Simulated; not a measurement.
**LaMg3 (BiF3-type structure)**

The computed numbers are results of PBE, scalar-relativistic (no spin polarisation) in a plane-wave PAW code at 420 eV, 8×8×8 k-mesh, Gaussian smearing of 0.05 eV; PAW files: the program's generated set soft_2.

```yaml
crystal:
  lattice:
    - [0.00000, 3.75393, 3.75393]
    - [3.75393, 0.00000, 3.75393]
    - [3.75393, 3.75393, 0.00000]
  atoms:
    - { symbol: La, position: [0.00000, 0.00000, 0.00000] }
    - { symbol: Mg, position: [0.50000, 0.50000, 0.50000] }
    - { symbol: Mg, position: [0.25000, 0.25000, 0.25000] }
    - { symbol: Mg, position: [0.75000, 0.75000, 0.75000] }
```

The compound is reported in the structure type of the start.

Cell and atoms are those of this level's equilibrium.

The cell has space group Fm-3m (read at 0.01 Å). In it the stress is 0.02, 0.02, 0.02, 0.00, 0.00, 0.00 GPa and the largest force component 0.000 eV/Å. Each change below starts from this cell, without further relaxation. Stress is in GPa, positive in compression, in the order xx, yy, zz, yz, xz, xy; energies are counted from the cell above and are free energies with the smearing's entropy, which match forces and stress in a metal.

What happens when atom 2 (Mg) is moved by 0.05 Å along x?

The energy changes by 3.0 meV per cell, and the force on it along the shift is -0.122 eV/Å (−F/u = 2.43 eV/Å²). Stress: 0.04, 0.03, 0.03, 0.00, 0.00, 0.00.
| atom | Fx (eV/Å) | Fy | Fz |
| --- | --- | --- | --- |
| La1 | 0.042 | 0.000 | 0.000 |
| Mg2 | -0.122 | 0.000 | 0.000 |
| Mg3 | 0.040 | 0.000 | 0.000 |
| Mg4 | 0.040 | 0.000 | 0.000 |
In a harmonic crystal the energy would rise by −½F·u = ½ × 2.43 × 0.05² eV = 3.0 meV, which matches.

What happens when atom 2 (Mg) is moved by 0.02 Å along x?

The energy changes by 0.5 meV per cell, and the force on it along the shift is -0.0486 eV/Å (−F/u = 2.43 eV/Å²). Stress: 0.02, 0.02, 0.02, 0.00, 0.00, 0.00.
```tsv
atom	Fx (eV/Å)	Fy	Fz
La1	0.017	0.000	0.000
Mg2	-0.049	0.000	0.000
Mg3	0.016	0.000	0.000
Mg4	0.016	0.000	0.000
```

A single strain component, atoms carried along, gave the stress -1.53, -0.75, -0.75, 0.00, 0.00, 0.00. Which component, and about how large?

An engineering strain of 3 % in xx; the energy changes by 15.5 meV per cell.

What stress follows from an engineering strain of 2 % in xz, atoms carried along?

0.04, 0.04, 0.04, 0.00, -0.86, 0.00 GPa; the energy changes by 5.7 meV per cell.
```tsv
atom	Fx (eV/Å)	Fy	Fz
La1	0.000	0.000	0.000
Mg2	0.000	0.000	0.000
Mg3	0.000	-0.062	0.000
Mg4	0.000	0.062	0.000
```
The change of the stress over the strain gives a clamped-atom stiffness of about 43 GPa for this component.
In a harmonic crystal the energy would rise by V(½Cε² − σ₀ε), with σ₀ the stress of the unstrained cell, = 5.7 meV, which matches.

All atoms and the cell are disturbed at random:
```xyz
4
Lattice="0.0255 3.7683 3.7123 3.7931 -0.0332 3.7710 3.7031 3.7369 0.0568" Properties=species:S:1:pos:R:3 pbc="T T T"
La   -0.0288   -0.0618   -0.0419
Mg    3.5875    3.6279    3.7548
Mg    1.9561    1.9817    2.0098
Mg    5.7677    5.6601    5.5877
```
Give the energy change, the stress and the forces.

283.9 meV per cell; stress 1.19, 0.96, 1.84, 0.47, -1.47, 0.54 GPa.
```
atom  Fx (eV/Å)      Fy      Fz
 La1      0.396   0.660   0.339
 Mg2      0.721   0.556   0.008
 Mg3     -0.426  -0.774  -0.474
 Mg4     -0.691  -0.441   0.127
```

All atoms and the cell are disturbed at random:
```
CELL_PARAMETERS angstrom
-0.04803 3.69601 3.72746
3.72133 -0.01213 3.69156
3.81619 3.75497 -0.10699
ATOMIC_POSITIONS crystal
La 0.98105 0.97544 0.01904
Mg 0.54152 0.50771 0.47638
Mg 0.24190 0.26279 0.20894
Mg 0.73553 0.75406 0.79565
```
Give the energy change, the stress and the forces.

377.9 meV per cell; stress 0.63, 0.99, 1.50, 2.06, 2.78, -0.27 GPa.
```
atom  Fx (eV/Å)      Fy      Fz
 La1      0.571   0.106   1.169
 Mg2      0.252  -0.112  -0.642
 Mg3     -0.009   0.617  -0.210
 Mg4     -0.815  -0.611  -0.317
```

Scalar-relativistic only: spin–orbit splittings of the heavy atoms' levels are missing.

Run times: 7 timed runs behind this (PBE single point; inputs of 4 atoms) took 5.1 to 37 s of wall time each (median 9.4 s), on 2 threads of Intel Xeon Platinum 8259CL (Skylake/Cascade Lake). Launch command: `dft run input.yaml --threads 2 --pin off --max-ram 2662MiB --backend cpu --events-out ev --progress --plain --runs-dir out`. The hosts were shared with other jobs. The program was a development build.
